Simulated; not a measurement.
Level of theory: DFT PBE, scalar-relativistic, plane waves, PAW. All cells share a 420 eV cutoff and Γ-centred k meshes spaced at most about 0.3 Å⁻¹ (2π included). No spin polarisation.

These are static total energies at zero pressure.

Two forms of BaHgI4 were relaxed alike.

A.

```cif
data_structure
_symmetry_space_group_name_H-M 'P-3m1'
_symmetry_Int_Tables_number 164
_cell_length_a 4.7183
_cell_length_b 4.7183
_cell_length_c 15.5506
_cell_angle_alpha 90.000
_cell_angle_beta 90.000
_cell_angle_gamma 120.000
_cell_volume 299.82
loop_
_atom_site_label
_atom_site_type_symbol
_atom_site_symmetry_multiplicity
_atom_site_Wyckoff_symbol
_atom_site_fract_x
_atom_site_fract_y
_atom_site_fract_z
_atom_site_occupancy
Ba1 Ba 1 b 0.00000 0.00000 0.50000 1
Hg1 Hg 1 a 0.00000 0.00000 0.00000 1
I1 I 2 d 0.66667 0.33333 0.89775 1
I2 I 2 d 0.66667 0.33333 0.36808 1
```

B.

```cif
data_structure
_symmetry_space_group_name_H-M 'P2/m'
_symmetry_Int_Tables_number 10
_cell_length_a 7.7868
_cell_length_b 4.7244
_cell_length_c 8.2807
_cell_angle_alpha 90.000
_cell_angle_beta 90.877
_cell_angle_gamma 90.000
_cell_volume 304.59
loop_
_atom_site_label
_atom_site_type_symbol
_atom_site_symmetry_multiplicity
_atom_site_Wyckoff_symbol
_atom_site_fract_x
_atom_site_fract_y
_atom_site_fract_z
_atom_site_occupancy
Ba1 Ba 1 f 0.00000 0.50000 0.50000 1
Hg1 Hg 1 a 0.00000 0.00000 0.00000 1
I1 I 2 m 0.23891 0.00000 0.30110 1
I2 I 2 n 0.77707 0.50000 0.13489 1
```

Task: Which is lower in energy, and by how much?

Result: B is lower, by 12 meV/atom. A has space group P-3m1 (No. 164), 50.0 Å³/atom and a gap of 1.35 eV on its mesh; B has space group P2/m (No. 10), 50.8 Å³/atom and a gap of 1.29 eV. In A, Ba has 6 I at 3.41 Å; Hg has 6 I at 3.15 Å; I on its first site has 3 Hg at 3.15 Å; 1 more site not described. In B, around Ba lie 6 I at 3.44–3.46 Å; Hg has 6 I at 3.09–3.15 Å; around I on its first site lie 1 Hg at 3.09 Å and 2 Ba at 3.44 Å; 1 more site not described. Both come from invented guesses. The lowest form computed isn't among them: it has space group P1 (No. 1), 55.5 Å³/atom and lies 49 meV/atom below the best shown.

No dispersion correction is applied, so the spacing and binding between layers, chains or molecules are poorly described (P-3m1, P2/m), and this can change margins and order among such cells. Spin–orbit coupling, which can matter for Hg and I, is left out. Kohn–Sham gaps at this level usually fall short of measured ones. The missing spin–orbit coupling can work the other way here. Cells relaxed within their symmetry can be saddle points. Some candidate types were left out of the draw beforehand, so a known form may be missing.
